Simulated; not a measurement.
The calculation used DFT PBE, scalar-relativistic, plane waves, PAW. All cells share a 420 eV cutoff and Γ-centred k meshes spaced at most about 0.3 Å⁻¹ (about 0.25 or finer for metals, 2π included). No spin polarisation in the final relaxations.

Temperature and zero-point effects are left out.

Two forms of B2C3 were relaxed alike.

1.

```
CELL_PARAMETERS angstrom
2.72668 1.57425 1.31870
-2.72668 1.57425 1.31870
0.00000 -3.14850 1.31870
ATOMIC_POSITIONS crystal
B 0.25315 0.25315 0.25315
B 0.74685 0.74685 0.74685
C 0.50000 0.07342 0.92658
C 0.92658 0.50000 0.07342
C 0.07342 0.92658 0.50000
```

2.

```
CELL_PARAMETERS angstrom
5.17056 0.00000 0.00000
0.00000 5.17056 0.00000
0.00000 0.00000 2.81285
ATOMIC_POSITIONS crystal
B 0.81220 0.31220 0.00000
B 0.68780 0.81220 0.00000
B 0.18780 0.68780 0.00000
B 0.31220 0.18780 0.00000
C 0.50000 0.50000 0.00000
C 0.00000 0.00000 0.00000
C 0.90560 0.40560 0.50000
C 0.59440 0.90560 0.50000
C 0.09440 0.59440 0.50000
C 0.40560 0.09440 0.50000
```

Question: Which is lower in energy, and by how much?

Answer: Cell 1 is lower, by 192 meV/atom. Cell 1 has space group R32 (No. 155), 6.8 Å³/atom and no gap on its mesh; cell 2 has space group P4/mbm (No. 127), 7.5 Å³/atom and no gap. Counting C atoms around B (those within 1.25 times the shortest such distance or 1.15 times the sum of covalent radii, 1.27 where that leaves under three; a plus sign parts nearer from farther groups), cell 1 has B 3 and cell 2 has B 2+2. Cell 1 holds B–B chains (shortest 1.95 Å) and C–C chains (shortest 1.59 Å); cell 2 holds C–C pairs (shortest 1.38 Å). The denser one is the lower, and pressure would at first widen the difference. Even the lower one lies +1.12 eV/atom against the reference forms of the elements (uncorrected), so neither is stable at this level. Both come from invented guesses. A third cell relaxed alike, in P-3m1, lies 0.75 eV/atom below the lower of the two.

Cells relaxed within their symmetry can be saddle points.

Cost: 3 of the runs behind this (PBE cell relaxation; inputs of 5 to 10 atoms) took 73 s to 7.2 min of wall time each, on one thread of Intel Xeon at 2.5 GHz (Skylake/Cascade Lake). Launch command: `dft run input.yaml --threads 1 --pin off --max-ram 2560MiB --backend cpu --events-out ev --progress --plain --runs-dir out`. The hosts were shared, and the program was a development build.
